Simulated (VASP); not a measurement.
# PbTe: convergence, energy and pressure at two fixed cells

PbTe, R3m (no. 160), 2 atoms in the cell. PBEsol; PAW potentials Pb_d, Te (PBE set). VASP 6.6.1.

Wanted: energy difference within 1 meV/atom; pressure within 0.1 GPa; forces within 0.005 eV/Å; gap on the mesh within 0.01 eV.

Second cell: the displaced cell, volume scaled by 1.03.

The series start from ENCUT (eV): 520; k mesh: 6 x 6 x 6; PREC and ADDGRID: Accurate; LASPH: yes; EDIFF (eV): 1e-7; ALGO and mixing: Normal; LREAL: no; GGA_COMPAT: no. Each series keeps the choices made before it, and each single choice may use up half of a tolerance. Times cover all steps of a run.

## ENCUT (eV)

| ENCUT (eV) | Energy difference (meV/atom) | Pressure (GPa) | Forces, largest deviation (eV/Å) | Gap on the mesh (eV) | Time (s) |
|---|---|---|---|---|---|
| 300 | 6.2 | -0.64 | 0.0000 | 0.677 | 29 |
| 350 | 6.0 | -0.59 | 0.0001 | 0.676 | 29 |
| 400 | 6.0 | -0.38 | 0.0001 | 0.676 | 37 |
| 450 | 6.0 | -0.34 | 0.0000 | 0.676 | 32 |
| 520 | 6.0 | -0.38 | 0.0000 | 0.676 | 49 |
| 600 | 6.0 | -0.35 | 0.0000 | 0.676 | 70 |
| 700 | 6.0 | -0.34 | 0.0000 | 0.676 | 74 |
| 800 (reference) | 6.0 | -0.35 | 0.0000 | 0.676 | 109 |

Chosen: 400, the loosest value from which every tighter one stays within half of the tolerance.

## k mesh

| k mesh | Energy difference (meV/atom) | Pressure (GPa) | Forces, largest deviation (eV/Å) | Gap on the mesh (eV) | Time (s) |
|---|---|---|---|---|---|
| 4 x 4 x 4 | 6.1 | -0.40 | 0.0245 | 0.676 | 19 |
| 6 x 6 x 6 | 6.0 | -0.38 | 0.0045 | 0.676 | 37 |
| 8 x 8 x 8 (reference) | 6.0 | -0.38 | 0.0000 | 0.677 | 70 |

Chosen: 8 x 8 x 8; the next looser run is off by more than half of the tolerance, so convergence isn't shown beyond this value.

## PREC and ADDGRID

| PREC and ADDGRID | Energy difference (meV/atom) | Pressure (GPa) | Forces, largest deviation (eV/Å) | Gap on the mesh (eV) | Time (s) |
|---|---|---|---|---|---|
| Low | 5.9 | -0.36 | 0.0008 | 0.677 | 31 |
| Normal | 6.0 | -0.38 | 0.0000 | 0.677 | 33 |
| Accurate | 6.0 | -0.38 | 0.0000 | 0.677 | 70 |
| Accurate, ADDGRID (reference) | 6.0 | -0.38 | 0.0000 | 0.677 | 76 |

Chosen: Low.

## LASPH

| LASPH | Energy difference (meV/atom) | Pressure (GPa) | Forces, largest deviation (eV/Å) | Gap on the mesh (eV) | Time (s) |
|---|---|---|---|---|---|
| no | 5.9 | -0.36 | 0.0001 | 0.677 | 24 |
| yes (reference) | 5.9 | -0.36 | 0.0000 | 0.677 | 31 |

Chosen: no.

## EDIFF (eV)

| EDIFF (eV) | Energy difference (meV/atom) | Pressure (GPa) | Forces, largest deviation (eV/Å) | Gap on the mesh (eV) | Time (s) |
|---|---|---|---|---|---|
| 0.0001 | 5.9 | -0.29 | 0.0001 | 0.676 | 17 |
| 1e-5 | 5.9 | -0.36 | 0.0001 | 0.677 | 22 |
| 1e-6 | 5.9 | -0.37 | 0.0000 | 0.677 | 25 |
| 1e-7 | 5.9 | -0.36 | 0.0000 | 0.677 | 24 |
| 1e-8 (reference) | 5.9 | -0.36 | 0.0000 | 0.677 | 28 |

Chosen: 1e-5.

## ALGO and mixing

| ALGO and mixing | Energy difference (meV/atom) | Pressure (GPa) | Forces, largest deviation (eV/Å) | Gap on the mesh (eV) | Time (s) |
|---|---|---|---|---|---|
| Normal | 5.9 | -0.36 | 0.0000 | 0.677 | 22 |
| Fast | 5.9 | -0.30 | 0.0002 | 0.676 | 24 |
| All | 5.9 | -0.39 | 0.0000 | 0.677 | 23 |
| Damped, TIME 0.4 | 5.9 | -0.35 | 0.0001 | 0.676 | 24 |

Chosen: Normal; no other choice that stays within half of the tolerance saves 30 % of the time.

All of these runs have EDIFF = 1e-5, as chosen above, so part of the differences may be unfinished self-consistency or another electronic state.

## LREAL

| LREAL | Energy difference (meV/atom) | Pressure (GPa) | Forces, largest deviation (eV/Å) | Gap on the mesh (eV) | Time (s) |
|---|---|---|---|---|---|
| no | 5.9 | -0.36 | 0.0000 | 0.677 | 22 |
| Auto | -2.4 | -3.29 | 0.0226 | 0.672 | 23 |

Chosen: no.

## GGA_COMPAT

| GGA_COMPAT | Energy difference (meV/atom) | Pressure (GPa) | Forces, largest deviation (eV/Å) | Gap on the mesh (eV) | Time (s) |
|---|---|---|---|---|---|
| no | 5.9 | -0.36 | 0.0000 | 0.677 | 22 |
| yes | 5.9 | -0.36 | 0.0000 | 0.677 | 19 |

Chosen: no.

## All choices together

| Input | Energy difference (meV/atom) | Pressure (GPa) | Forces, largest deviation (eV/Å) | Gap on the mesh (eV) | Time (s) |
|---|---|---|---|---|---|
| program defaults, coarse mesh (naive) | 6.1 | -0.88 | 0.0202 | 1.797 | 2.7 |
| chosen settings | 5.9 | -0.36 | 0.0009 | 0.677 | 22 |
| reference settings throughout | 6.0 | -0.35 | 0.0000 | 0.677 | 232 |

The chosen settings stay within the tolerance of the reference run, but the reference itself isn't shown to be converged in: k mesh.

Values of the reference run: Forces: 0.01273, 0.01273, 0.01273, -0.01273, -0.01273, -0.01273 eV/Å.

## The input

INCAR:
```
PREC = Low
ENCUT = 400
EDIFF = 1E-5
ISMEAR = 0
SIGMA = 0.02
LREAL = False
LASPH = False
GGA_COMPAT = False
ALGO = Normal
NELM = 150
ISIF = 2
LWAVE = False
LCHARG = False
GGA = PS
NBANDS = 17
KPAR = 2
```

KPOINTS:
```
Automatic mesh
0
Gamma
  8 8 8
  0 0 0
```

POSCAR.step1:
```
TePb
1.0
    0.0000000000      3.2629921796      3.2629921796
    3.2629921796      0.0000000000      3.2629921796
    3.2629921796      3.2629921796      0.0000000000
Pb Te
1 1
Direct
    0.0000000000      0.0000000000      0.0000000000
    0.5044672700      0.5044672700      0.5044672700
```

POSCAR.step2:
```
TePb
1.0
    0.0000000000      3.2310000000      3.2310000000
    3.2310000000      0.0000000000      3.2310000000
    3.2310000000      3.2310000000      0.0000000000
Pb Te
1 1
Direct
    0.0000000000      0.0000000000      0.0000000000
    0.5044672700      0.5044672700      0.5044672700
```

Commands (each step's output is kept before the next begins):
```
cat potpaw_PBE.64/Pb_d/POTCAR potpaw_PBE.64/Te/POTCAR > POTCAR
cp POSCAR.step1 POSCAR
mpirun -np 2 vasp_std > vasp.out
rm WAVECAR CHG
cp POSCAR.step2 POSCAR
mpirun -np 2 vasp_std > vasp.out
```

Limits: Spin-orbit coupling is left out, and with elements this heavy it changes the gap; one atom is displaced by 0.05 Å on purpose; pressure, forces and gap belong to that cell (POSCAR.step2), and the energy difference is that of POSCAR.step1 less this one; the gap is that of the mesh's own k points, so odd and even meshes can disagree.

The chosen input took VASP 6.6.1 22 s on 2 cores (Intel Xeon Platinum 8259CL @ 2.50GHz (Skylake/Cascade Lake)), a shared host.

## An input that fails: cutoff far too low

It runs to its end, but against the unchanged starting input it is off by 182.9 meV/atom in the energy difference, 139.77 GPa in the pressure, 0.0002 eV/Å in the forces, 0.106 eV in the gap on the mesh.

Changes against the starting input:
```
(all steps)
- ENCUT = 520
+ ENCUT = 150
```
